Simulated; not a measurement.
Two free-standing sheets computed with an electronic-structure code: NaH (honeycomb monolayer, relaxed with r2SCAN, a = 3.727 Å); ZrS₂ (1T monolayer, relaxed with r2SCAN, a = 3.693 Å). Levels count from the vacuum; they are Kohn-Sham or hybrid levels of free sheets, without interface dipoles, strain from stacking or quasiparticle shifts. All cells are spin-unpolarised, without nuclear motion, and some may be hypothetical.

```
 level  NaH valence top (eV)  NaH conduction bottom (eV)  ZrS2 valence top (eV)  ZrS2 conduction bottom (eV)
   PBE                 -4.56                       -1.24                  -6.49                        -5.23
r2SCAN                 -4.79                       -0.92                  -6.82                        -5.23
 HSE06                 -5.25                       -1.07                  -7.13                        -5.06
  PBE0                 -5.65                       -0.78                  -7.48                        -4.72
```

(1) Work out the band offsets of the pair with HSE06.

(2) Which type of alignment is that, and where do carriers collect?

(3) What is the lattice mismatch?

(4) Do the edges of ZrS₂ straddle the water redox levels at pH 0, −4.44 and −5.67 eV?

Answers

(1) Valence offset: -5.25 − (-7.13) = 1.88 eV, with NaH on top. Conduction offset: |-1.07 − (-5.06)| = 3.99 eV, with ZrS₂ lower.

(2) Type II: holes collect in NaH and electrons in ZrS₂, across an interlayer gap of -5.06 − (-5.25) = 0.19 eV. The levels disagree: PBE type III, r2SCAN type III, HSE06 type II, PBE0 type II.

(3) (3.693 − 3.727)/3.727 = -0.9 %, small enough for a commensurate stack with little strain.

(4) The conduction bottom, -5.06 eV, lies 0.62 eV below H⁺/H₂, and the valence top, -7.13 eV, 1.46 eV below O₂/H₂O: no.

Spin-orbit coupling is left out.

The meshes of the hybrids are coarse, so their gaps aren't converged to the digits shown.

For some runs the program warns that the potential is rough where the density is thin, which bears on the empty states there.

Timing: 12 timed runs behind this (inputs of 2 to 3 atoms) took 4.4 to 45 s of wall time each (median 10 s), on 2 to 4 threads of AMD EPYC 7R13 (Zen 3) or Arm Neoverse N1, plus one NVIDIA H100 GPU for 4 of the runs. For example: PBE band structure (2 runs), 4.4 to 4.5 s each on 2 to 4 threads; HSE06 single point (2 runs), 27 to 45 s each on 2 to 4 threads, plus one NVIDIA H100 GPU for one of the runs. This isn't a like-for-like benchmark. The hosts were shared, so the times are rough. The program was a development build.
